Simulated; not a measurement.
# Sc₂AlN₃: which arrangement of Sc and Al?

Theory: DFT PBE, scalar-relativistic, plane waves, PAW. Settings: cutoff 420 eV, Γ-centred meshes spaced at most about 0.3 Å⁻¹ (2π included), Gaussian smearing. No spin polarisation.

All energies are static (0 K, no zero-point motion). Each row is a relaxed arrangement of Sc and Al on shared sites of the rock salt type. The column n gives the unlike atoms among the 12 nearest shared sites, averaged over those sites; energies count from the lowest row.

```tsv
row	space group	source	atoms	n (of 12)	V (Å³/atom)	gap on mesh (eV)	ΔE (meV/atom)
1	P-3m1 (No. 164)	invented	6	4.00	10.48	0.42	0.0
2	I4/mmm (No. 139)	invented	6	5.33	10.63	0.31	?
3	Immm (No. 71)	invented	6	6.67	10.57	0.53	35.8
```

The cell of row 2:

```
Sc Al N
1.0
    -1.56241    1.56241    6.53337
     1.56241   -1.56241    6.53337
     1.56241    1.56241   -6.53337
Sc Al N
2 1 3
Direct
  0.83758 0.83758 0.00000
  0.16242 0.16242 0.00000
  0.50000 0.50000 0.00000
  0.65922 0.65922 0.00000
  0.00000 0.00000 0.00000
  0.34078 0.34078 0.00000
```

Problem. Take rows 1 and 3 to fix a model with nearest pairs alone, and estimate the missing value.

Solution. The slope is (35.8 − 0.0)/(6.67 − 4.00) = 13.4 meV/atom for each unlike neighbour. At n = 5.33 that gives 0.0 + (13.4) × (5.33 − 4.00) = 17.8 meV/atom. The computed value is 47.2 meV/atom, so the model is off by -29.4. Nearest pairs aren't enough here: farther pairs and the strain of relaxing around atoms of unlike size count too.

Kohn–Sham gaps at this level usually fall short of measured ones. The one arrangement computed on the wurtzite type lies 104 meV/atom higher than the lowest row. Only small cells were tried; in real samples the shared sites are often disordered. Some types were kept out of the candidates beforehand, so the set may lack a known form.

Time and hardware: 4 of the runs behind this (PBE cell relaxation; inputs of 6 to 12 atoms) took 15 to 63 s of wall time each, on one thread of AMD EPYC 9R45 (Zen 5). Launch command: `dft run input.yaml --threads 1 --pin off --max-ram 2560MiB --backend cpu --events-out ev --progress --plain --runs-dir out`. The hosts were shared with other jobs. The program was a development build.
